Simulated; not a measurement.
Rb2Te built on the antifluorite prototype, relaxed with r2SCAN in a plane-wave code. Space group Fm-3m (No. 225), cubic; a = 8.552 Å in the conventional setting, 52.13 Å³ an atom. Te is surrounded by 8 Rb at 3.70 Å; Rb is surrounded by 4 Te at 3.70 Å.

The axes x, y and z are those of this cell:
```
Te Rb
1.0
     0.00000    4.27617    4.27617
     4.27617    0.00000    4.27617
     4.27617    4.27617    0.00000
Te Rb
1 2
Direct
  0.00000 0.00000 0.00000
  0.25000 0.25000 0.25000
  0.75000 0.75000 0.75000
```

Unstrained: PBE gives an indirect gap of 1.915 eV, from X to Γ; the least direct gap is 2.116 eV at Γ. With r2SCAN the valence top lies at X and the conduction bottom at Γ, 2.292 eV higher; the smallest vertical gap, at Γ, is 2.489 eV. The HSE06 gap is indirect, 2.661 eV (X to Γ), below the direct gap of 2.856 eV at Γ. Meshes: PBE 6×6×6, r2SCAN 6×6×6, HSE06 4×4×4. Strains are changes of length per length. After each strain the atoms were relaxed again with r2SCAN within the symmetry that the strain leaves, so tilts or polar shifts that break it weren't tested; points keep the names that they have in the unstrained zone. No spin polarisation and no zero-point or thermal motion.

Task: Estimate what uniaxial +2.7 % along x, other directions held does to the gap.

Result: PBE: the gap goes from 1.915 to 1.848 eV (-0.067 eV). r2SCAN: the gap goes from 2.292 to 2.226 eV (-0.066 eV). HSE06: the gap goes from 2.661 to 2.586 eV (-0.075 eV). The r2SCAN energy rises by 2.3 meV an atom.

Task: Estimate what uniaxial +2.27 % along [111], other directions held does to the gap.

Result: PBE: the gap goes from 1.915 to 1.865 eV (-0.050 eV). r2SCAN: the gap goes from 2.292 to 2.242 eV (-0.050 eV). HSE06: the gap goes from 2.661 to 2.605 eV (-0.056 eV). The r2SCAN energy rises by 1.6 meV an atom.

Task: Apply uniaxial -1.3 % along z, other directions held. How far does the gap move, against the unstrained cell?

Result: PBE: the gap goes from 1.915 to 1.928 eV (+0.013 eV). r2SCAN: the gap goes from 2.292 to 2.305 eV (+0.013 eV). HSE06: the gap goes from 2.661 to 2.677 eV (+0.016 eV). The r2SCAN energy rises by 0.6 meV an atom.

Spin-orbit coupling is left out, which matters wherever the heavy atoms make up the band edges.

The meshes of the hybrids are coarse, so their gaps aren't converged to the digits shown.

Wall-clock times with 3 atoms in the input: PBE single point (4 runs), 1.5 to 4.1 s each; r2SCAN single point (4 runs), 3.5 to 9.4 s each; HSE06 single point (4 runs), 72 s to 1.7 min each. They ran on 2 to 4 threads of Arm Neoverse N1 (where recorded). Launch command of the longest: `dft run input.yaml --threads 4 --pin off --max-ram 3686MiB --backend cpu --events-out ev --progress --plain --runs-dir out`. Each time covers all that its run computed. Some hosts were shared, and the program was a development build.
